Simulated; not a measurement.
The calculation used DFT PBE, scalar-relativistic, plane waves, PAW. All cells share a 420 eV cutoff and Γ-centred k meshes spaced about 0.3 Å⁻¹ or finer (0.25 for metals, 2π included). Collinear spin in cells that started with moments and kept them past the coarse steps, no spin elsewhere.

These are static total energies at zero pressure. All come from trial cells, and lower structures may exist.

Question: Order these relaxed structures of CaTiV₂Cl by energy, lowest first, with the energy over the lowest of them.
A.

```cif
data_structure
_symmetry_space_group_name_H-M 'P4/mmm'
_symmetry_Int_Tables_number 123
_cell_length_a 3.7589
_cell_length_b 3.7589
_cell_length_c 8.3084
_cell_angle_alpha 90.000
_cell_angle_beta 90.000
_cell_angle_gamma 90.000
_cell_volume 117.40
loop_
_atom_site_label
_atom_site_type_symbol
_atom_site_symmetry_multiplicity
_atom_site_Wyckoff_symbol
_atom_site_fract_x
_atom_site_fract_y
_atom_site_fract_z
_atom_site_occupancy
Ca1 Ca 1 a 0.00000 0.00000 0.00000 1
Ti1 Ti 1 d 0.50000 0.50000 0.50000 1
V1 V 2 g 0.00000 0.00000 0.39120 1
Cl1 Cl 1 c 0.50000 0.50000 0.00000 1
```

B.

```cif
data_structure
_symmetry_space_group_name_H-M 'P3m1'
_symmetry_Int_Tables_number 156
_cell_length_a 3.2412
_cell_length_b 3.2412
_cell_length_c 10.5380
_cell_angle_alpha 90.000
_cell_angle_beta 90.000
_cell_angle_gamma 120.000
_cell_volume 95.87
loop_
_atom_site_label
_atom_site_type_symbol
_atom_site_symmetry_multiplicity
_atom_site_Wyckoff_symbol
_atom_site_fract_x
_atom_site_fract_y
_atom_site_fract_z
_atom_site_occupancy
Ca1 Ca 1 b 0.33333 0.66667 0.78324 1
Ti1 Ti 1 c 0.66667 0.33333 0.35504 1
V1 V 1 c 0.66667 0.33333 0.02753 1
V2 V 1 b 0.33333 0.66667 0.17890 1
Cl1 Cl 1 c 0.66667 0.33333 0.59113 1
```

C.

```cif
data_structure
_symmetry_space_group_name_H-M 'P4/mmm'
_symmetry_Int_Tables_number 123
_cell_length_a 3.6369
_cell_length_b 3.6369
_cell_length_c 7.3075
_cell_angle_alpha 90.000
_cell_angle_beta 90.000
_cell_angle_gamma 90.000
_cell_volume 96.66
loop_
_atom_site_label
_atom_site_type_symbol
_atom_site_symmetry_multiplicity
_atom_site_Wyckoff_symbol
_atom_site_fract_x
_atom_site_fract_y
_atom_site_fract_z
_atom_site_occupancy
Ca1 Ca 1 c 0.50000 0.50000 0.00000 1
Ti1 Ti 1 d 0.50000 0.50000 0.50000 1
V1 V 2 g 0.00000 0.00000 0.65597 1
Cl1 Cl 1 a 0.00000 0.00000 0.00000 1
```

Answer: C (0 meV/atom), B (38 meV/atom), A (176 meV/atom). Forms: C P4/mmm, moments up to 0.9 μB; B P3m1, no spin; A P4/mmm, moments up to 0.6 μB. Counting Ca, Ti or V atoms around Cl (for each partner element, those within 1.25 times its shortest distance or 1.15 times the sum of covalent radii, where it is the nearest in units of that sum or under 1.3): C has Cl 6; B has Cl 4; A has Cl 4.

No Hubbard U is applied to the 3d shell of V. Another magnetic order may lie lower. Trial moments died out on the coarse mesh in P3m1; another magnetic start might hold. Cells relaxed within their symmetry can be saddle points; a later kick test found a lower structure for CaTiV2Cl P3m1.

Some candidate types were left out of the draw beforehand, so a known form may be missing.

Timing: 6 of the runs behind this (inputs of 5 atoms; 1 unconverged or failed) lasted 15 s to 1.9 min of wall time each (median 30 s), on one thread of AMD EPYC 9R45 (Zen 5). Launch command: `dft run input.yaml --threads 1 --pin off --max-ram 2560MiB --backend cpu --events-out ev --progress --plain --runs-dir out`. The hosts were shared, and the program was a development build.
